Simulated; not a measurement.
input.yaml

```yaml
crystal:
  lattice:
    - [0.0, 1.9728160174, 1.9728160174]
    - [1.9728160174, 0.0, 1.9728160174]
    - [1.9728160174, 1.9728160174, 0.0]
  atoms:
    - { symbol: Ir, position: [0.0, 0.0, 0.0] }
hamiltonian:
  xc: r2scan
  pseudopotentials:
    kind: paw
    paw:
      Ir: "pseudopotentials/Ir.paw"
basis:
  ecutwfc: 500
  fft_grid_basis: typed
kpoints:
  mp_grid: { grid: [23, 23, 23], shift: [0, 0, 0] }
magnetization:
  spin_polarized: false
scf:
  occupations: { method: fermi_dirac, width: 0.1 }
output:
  stress: true
```

and its output:

```
Engine: dft, x86_64-unknown-linux-gnu
Pseudopotentials: kind: paw
Pseudopotential: Ir, paw, valence charge 17, recommended cutoff 500 eV (meta_gga) 
Functional definition: r2SCAN
  parameter k0 = 0.174
  parameter k1 = 0.065
  parameter a1 = 4.9479
  exchange = r2scan_x(k0 = k0, k1 = k1, a1 = a1)
  correlation = r2scan_c
Crystal: 1 atoms, lattice volume = 15.356 Å³
Basis set: ecut = 500 eV, 387 PW (Γ), exchange–correlation on 96×96×96 points (64 copies of the dense FFT grid, shifted against one another)
Bands: 13, of which v1, the nominal top of the filled ones, is band 9 counted from 1 (8 counted from 0)
Symmetry: 48 space group operations
Space group: Fm-3m (ITA 225), of the structure as read, at distance tolerance 2.5e-5 Å
k-points: 364 of 12167
Non-local potential: Ir, projectors of the file, l = 0: 3, l = 1: 2, l = 2: 2, l = 3: 1
PAW form: soft (Blöchl's): semilocal exchange-correlation on the pseudo side does not see the compensation charge
PAW frozen core: Ir, regenerated for the run's functional (the file was generated under x = pbe(κ = 0.804, μ = 0.2195149727645171), c = pbe(β = 0.06672455060314922))
PAW one-centre angular grid: Ir, 590 points (default); XC on 160 Gauss nodes
Initial density: superposition of atomic densities (neutral atoms: chi_scale 0, normalization atom), corrected by the library's trained network
Initial wavefunctions: pseudopotential atomic-orbital guess
Functional: x = r2scan, c = r2scan; τ floored in thin density (d = 2e-4 eV/Å³)
SCF iter   1: F=—  HF=-11948.623761 eV  |F-HF|=—  |Δ(HF+E_count)|=         —  Δρ=1.05e-2  dr2=6.63e-3  dr2_τ=2.75e-2  ethr=1.77e-3  ⟨swp⟩=5.0  Hψ=27369  notcnv=0
SCF iter   2: F=—  HF=-11948.645427 eV  |F-HF|=—  |Δ(HF+E_count)|=   2.17e-2  Δρ=6.32e-3  dr2=2.39e-3  dr2_τ=3.42e-4  ethr=3.90e-5  ⟨swp⟩=2.0  Hψ=10840  notcnv=0
SCF iter   3: F=—  HF=-11948.646205 eV  |F-HF|=—  |Δ(HF+E_count)|=   7.78e-4  Δρ=6.54e-4  dr2=4.86e-5  dr2_τ=1.43e-5  ethr=1.40e-5  ⟨swp⟩=2.0  Hψ=6418  notcnv=0
SCF iter   4: F=—  HF=-11948.646211 eV  |F-HF|=—  |Δ(HF+E_count)|=   6.06e-6  Δρ=1.43e-4  dr2=1.89e-6  dr2_τ=8.67e-7  ethr=2.86e-7  ⟨swp⟩=2.1  Hψ=6747  notcnv=0
SCF iter   5: F=—  HF=-11948.646212 eV  |F-HF|=—  |Δ(HF+E_count)|=   1.04e-6  Δρ=4.62e-5  dr2=1.85e-7  dr2_τ=4.69e-8  ethr=1.11e-8  ⟨swp⟩=2.4  Hψ=7526  notcnv=0
SCF iter   6: F=-11948.646213 eV  HF=-11948.646213 eV  |F-HF|=1.91e-8  |Δ(HF+E_count)|=   2.08e-7  Δρ=1.55e-5  dr2=2.35e-8  dr2_τ=1.61e-9  ethr=5.88e-10  ⟨swp⟩=4.0  Hψ=14242  notcnv=0
SCF 1 converged in 6 iterations: F = -11948.646213 eV  dr2 = 2.35e-8
SCF converged after 6 iterations
Free energy (F): -11948.646213 eV
Harris-Foulkes:  -11948.646213 eV  (|F-HF|=1.91e-8)
Internal energy: -11948.614876 eV  (E = F + TS)
E sigma→0 (E₀):  -11948.630544 eV
Entropy (-TS):   -0.031336 eV (-31.336 meV/atom)
Fermi energy:    22.996394 eV
--- Per-component energies (eV) ---
  E_band       = -137.829005
  E_kinetic    = 620.228876
  E_local      = -1160.308683  (includes V_loc(G=0)·N_el)
  E_nonlocal   = 73.781137
  E_hartree    = 439.399384
  E_xc         = -254.144085
  E_vxc        = -331.654303  (∫ρ·V_xc dr)
  E_paw        = -9249.404672  (= ΣΔE_a)
  E_vpaw       = -239.314116  (= ΣTr[D̂ρ^β])
  E_aug_tail   = -0.000012  (compensation charges beyond the density's cutoff)
  E_vtau       = 20.634826  (kinetic-family band-sum trace: ∫τ·v_τ [+ j·A + Jᵃ·Aᵃ] dr)
  E_ewald      = -2417.849927
  E_core_change = -0.316894  (= ΣΔE_core)
  E_smearing   = -0.031336  (= −TS)
  E_closure    = 0.000000  (closes the sum)
  Σ components = -11948.646213   (vs F -11948.646213, Δ=0.00e0)
--- Stress (GPa, compression-positive) ---
      -23.966228       0.000000      -0.000000
        0.000000     -23.966228      -0.000000
       -0.000000       0.000000     -23.966228
  P = ⅓ Tr σ = -23.9662 GPa (-239.662 kbar)
```

Run time: the r2SCAN equation of state behind this needed 12 s (wall time) on one thread (processor not recorded). The program was a development build.
